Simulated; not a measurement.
**123Sb NMR of the central transition in Th₃Sb₄ under strain**

Cell: a structure deposited in the COD, relaxed with r2SCAN at fixed cell and then changed (x and y stretched by 4 %).

```
CELL_PARAMETERS angstrom
-4.87344 4.87344 4.68600
4.87344 -4.87344 4.68600
4.87344 4.87344 -4.68600
ATOMIC_POSITIONS crystal
Th 0.25000 0.62500 0.37500
Th 0.37500 0.25000 0.62500
Th 0.75000 0.87500 0.12500
Th 0.12500 0.75000 0.87500
Th 0.62500 0.37500 0.25000
Th 0.87500 0.12500 0.75000
Sb 0.15886 0.15886 0.15886
Sb 0.84114 0.50000 0.00000
Sb 0.50000 0.00000 0.34114
Sb 0.00000 0.84114 0.50000
Sb 0.34114 0.50000 0.00000
Sb 0.65886 0.65886 0.65886
Sb 0.00000 0.34114 0.50000
Sb 0.50000 0.00000 0.84114
```

Sites (sets of like atoms) are named by element and the number of their first atom in this list.

The numbers come from a DFT calculation (r2SCAN, plane waves and PAW, scalar-relativistic, 500 eV cutoff, Γ-centred 4×4×4 k-points, Fermi–Dirac smearing 0.02 eV).

123Sb has I = 7/2 and Q = -692.0 mb (Pyykkö 2018); at 16.4 T its Larmor frequency is ν₀ = 91.1 MHz (from the bare nuclear moment; shielding lowers the observed one by a per cent or two). Only the quadrupole interaction is simulated: positions count from each site's isotropic chemical shift, and shift anisotropy, dipolar and J coupling are left out.

Problem. Simulate the second-order pattern (static powder, Gaussian broadening 50 kHz) of site Sb (6 Th at 3.21–3.41 Å, 3 Sb at 3.55–3.67 Å; also 2 Sb at 4.17 Å).

Solution. The calculation gives C_Q = 72.1 MHz and η = 0.55, so ν_Q = 5.15 MHz and the centre of gravity lies at -1763 ppm (-161 kHz).

(offset (kHz), height): (-824.0, 0), (-782.8, 4), (-741.6, 26), (-700.4, 39), (-659.2, 41), (-618.0, 43), (-576.8, 44), (-535.6, 46), (-494.4, 49), (-453.2, 52), (-412.0, 55), (-370.8, 59), (-329.6, 65), (-288.4, 73), (-247.2, 90), (-206.0, 98), (-164.8, 83), (-123.6, 75), (-82.4, 72), (-41.2, 71), (0.0, 70), (41.2, 65), (82.5, 65), (123.7, 81), (164.9, 100), (206.1, 65), (247.3, 45), (288.5, 40), (329.7, 36), (370.9, 24), (412.1, 4), (453.3, 0)

Without spin–orbit coupling the gradients at and beside Th can be off by some per cent, at some sites by more. With these PAW files V_zz is typically within 2 to 3 % of all-electron values, but misses above 10 % occur on Sb. With a gap of 0.2 eV on this mesh, the gradients can still move by some per cent as the k-mesh gets denser.

Timing: the run behind this (14 atoms in its input) took 3.6 min of wall time on one thread of Arm Neoverse V2. Command: `dft run input.yaml --threads 1 --pin off --max-ram 3072MiB --backend cpu --events-out ev --progress --plain --runs-dir out`. The host was shared, so the time is rough. The program was a development build.
